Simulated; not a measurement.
Recipe of this trial structure of SnO2: sheets of the HgO2 type stacked in turn (Cmmm, No. 65) (elements of the layers in order: SnO2 (HgO2 type), SnO2 (HgO2 type)). A sheet's type names the database crystal that the layer was cut from.

```cif
data_structure
_symmetry_space_group_name_H-M 'Cmmm'
_symmetry_Int_Tables_number 65
_cell_length_a 3.1319
_cell_length_b 13.5071
_cell_length_c 3.1319
_cell_angle_alpha 90.000
_cell_angle_beta 90.000
_cell_angle_gamma 90.000
_cell_volume 132.49
loop_
_atom_site_label
_atom_site_type_symbol
_atom_site_symmetry_multiplicity
_atom_site_Wyckoff_symbol
_atom_site_fract_x
_atom_site_fract_y
_atom_site_fract_z
_atom_site_occupancy
Sn1 Sn 2 a 0.00000 0.00000 0.00000 1
O1 O 4 i 0.00000 0.84662 0.00000 1
```

The calculation used an electronic-structure code, DFT PBE+D3(BJ), scalar-relativistic, plane waves, PAW. Cutoff 420 eV, Gaussian smearing, Γ-centred meshes. Cell and atoms relax first on a coarse mesh and then on a finer one. In between, the cell is made exact in the group found at 0.06 Å. In metals the finer mesh still leaves noise of several meV/atom or more. The steps can't lower the symmetry of their start. No spin polarisation.

A guess keeps its type if space group and coordination stay and the shape of the cell changes little (axis ratios within about 15 %, angles within 6°); the volume may change.

Question: Will the relaxed cell still be of the starting type?

Answer: It doesn't keep its type. The symmetry stays Cmmm (No. 65). The volume per atom shrinks by 17.5 %, from 22.1 to 18.2 Å³. The shortest distance goes from 2.07 Å (Sn–O) to 1.96 Å (Sn–O). Counting neighbours within 15 % of an atom's shortest distance, the start has O 1, Sn 2 and the end O 2, Sn 2. In detail, at the end around Sn lie 2 O at 1.96 Å and 4 O at 2.48 Å; around O lie 1 Sn at 1.96 Å, 1 O at 2.18 Å, 2 O at 2.39 Å and 2 Sn at 2.48 Å.

```xyz
3
Lattice="2.2286 -3.0527 0.0000 2.2286 3.0527 0.0000 0.0000 0.0000 4.0189" Properties=species:S:1:pos:R:3 pbc="T T T"
Sn    0.0000    0.0000    0.0000
O     2.2286    1.0893    0.0000
O     2.2286   -1.0893    0.0000
```

The last run used a 14×14×12 mesh (in the run's order of axes) for its 3-atom cell and Gaussian smearing of 0.10 eV. A structure relaxed within its symmetry needn't be a true minimum.

Wall time of the runs with 3 atoms in the input, where recorded: PBE+D3(BJ) single point, 6.8 s; PBE+D3(BJ) cell relaxation (2 runs), 5.8 to 8.5 min each. They ran on one thread of Intel Xeon at 2.5 GHz (Skylake/Cascade Lake). Launch command: `dft run input.yaml --threads 1 --pin off --max-ram 2560MiB --backend cpu --events-out ev --progress --plain --runs-dir out`. Each time covers all that its run computed. The hosts were shared, and the program was a development build.
